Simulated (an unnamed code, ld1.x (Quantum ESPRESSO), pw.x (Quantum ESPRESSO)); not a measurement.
## Equation-of-state test of one PAW potential (rubidium)

rubidium, PAW, made with ld1.x (Quantum ESPRESSO) 7.5 (PBE, scalar-relativistic). Core [Ar] 3d10, reference 4s2 4p6 5s1 5p0. Waves: 4s (bound): rcut 2.80, rcutus 3.05 bohr; 5s (bound): rcut 2.80, rcutus 3.05 bohr; 4p (bound): rcut 2.95, rcutus 3.35 bohr; 5p (bound, empty): rcut 2.95, rcutus 3.35 bohr; 4d channel at -0.05 Ry: rcut 2.05, rcutus 2.85 bohr; 4d channel at 2 Ry: rcut 2.05, rcutus 2.85 bohr. Local part: all-electron potential smoothed inside 3.15 bohr (lloc = -1). Core correction: Bessel-smoothed model core inside 1.50 bohr. Augmentation charge: PSQ, inside the norm-conserving radii.

Atomic tests: cutoffs needed: 8 Ry and 12 Ry (the cutoffs (Ry, on a coarse ladder) from which the occupation-weighted sum of valence levels, in a spherical-Bessel basis at the reference potential, stays within 10 and 1 mRy of its value at 400 Ry); ghost test: no extra level below or beside the all-electron valence levels (s, p, d, f tested) (spherical-Bessel basis up to 400 Ry, 20 bohr box); configuration tests: test run stopped at test 4 of 5 (negative rho).

Crystal test: fcc Rb in pw.x 7.5, no spin, 8³ k-points, Fermi–Dirac smearing 0.01 Ry, cutoffs 40/320 Ry. The lattice is a test structure that the element need not adopt, and mesh and smearing are coarse.

pw.x input:

```
&control
  calculation='scf', prefix='x', pseudo_dir='./', outdir='./tmp', tstress=.true., disk_io='low'
/
&system
  ibrav=0, nat=1, ntyp=1, ecutwfc=40, ecutrho=320, nbnd=12,
  occupations='smearing', smearing='fd', degauss=0.01
/
&electrons
  conv_thr=1e-09, mixing_beta=0.4, electron_maxstep=70
/
ATOMIC_SPECIES
Rb 1.0 Rb.UPF
CELL_PARAMETERS angstrom
  0.00000000 3.58444938 3.58444938
  3.58444938 0.00000000 3.58444938
  3.58444938 3.58444938 0.00000000
ATOMIC_POSITIONS crystal
Rb 0.0000 0.0000 0.0000
K_POINTS automatic
8 8 8 0 0 0
```

```bash
pw.x < Rb.scf.in > Rb.scf.out
```

Task: How does the run end?

Result: It converges; the pressure is 0.01 GPa against -0.00 GPa from all-electron LAPW. Atomic configuration tests: test run stopped at test 4 of 5 (negative rho). The log shows:

```
     charge density cutoff     =     320.0000  Ry
     scf convergence threshold =      1.0E-09
     Exchange-correlation= SLA  PW   PBX  PBC
     number of k points=    29  Fermi-Dirac smearing, width (Ry)=  0.0100
     iteration #  1     ecut=    40.00 Ry     beta= 0.40
     total energy              =    -239.92261941 Ry
     estimated scf accuracy    <       0.02722841 Ry
     iteration #  2     ecut=    40.00 Ry     beta= 0.40
     total energy              =    -239.92219196 Ry
     estimated scf accuracy    <       0.00495169 Ry
     iteration #  3     ecut=    40.00 Ry     beta= 0.40
     total energy              =    -239.92267224 Ry
     estimated scf accuracy    <       0.00042458 Ry
     iteration #  4     ecut=    40.00 Ry     beta= 0.40
     total energy              =    -239.92270031 Ry
     estimated scf accuracy    <       0.00015023 Ry
     [... 2 iterations left out ...]
     iteration #  7     ecut=    40.00 Ry     beta= 0.40
     total energy              =    -239.92271298 Ry
     estimated scf accuracy    <       0.00000248 Ry
     iteration #  8     ecut=    40.00 Ry     beta= 0.40
     total energy              =    -239.92271298 Ry
     estimated scf accuracy    <       0.00000075 Ry
     iteration #  9     ecut=    40.00 Ry     beta= 0.40
     total energy              =    -239.92271303 Ry
     estimated scf accuracy    <       0.00000002 Ry
     iteration # 10     ecut=    40.00 Ry     beta= 0.40
     the Fermi energy is     1.7343 ev
!    total energy              =    -239.92271304 Ry
     estimated scf accuracy    <          8.7E-10 Ry
     smearing contrib. (-TS)   =      -0.00420365 Ry
     The total energy is F=E-TS. E is the sum of the following terms:
     one-electron contribution =     -25.41763545 Ry
     hartree contribution      =      16.68481894 Ry
     xc contribution           =     -11.01114105 Ry
     ewald contribution        =     -27.41321549 Ry
     one-center paw contrib.   =    -192.76133634 Ry
     convergence has been achieved in  10 iterations
          total   stress  (Ry/bohr**3)                   (kbar)     P=        0.13
```

Cost: one of the runs behind this needed 1.4 s of wall time on one thread of Arm Neoverse V2. The machine was shared with other jobs.
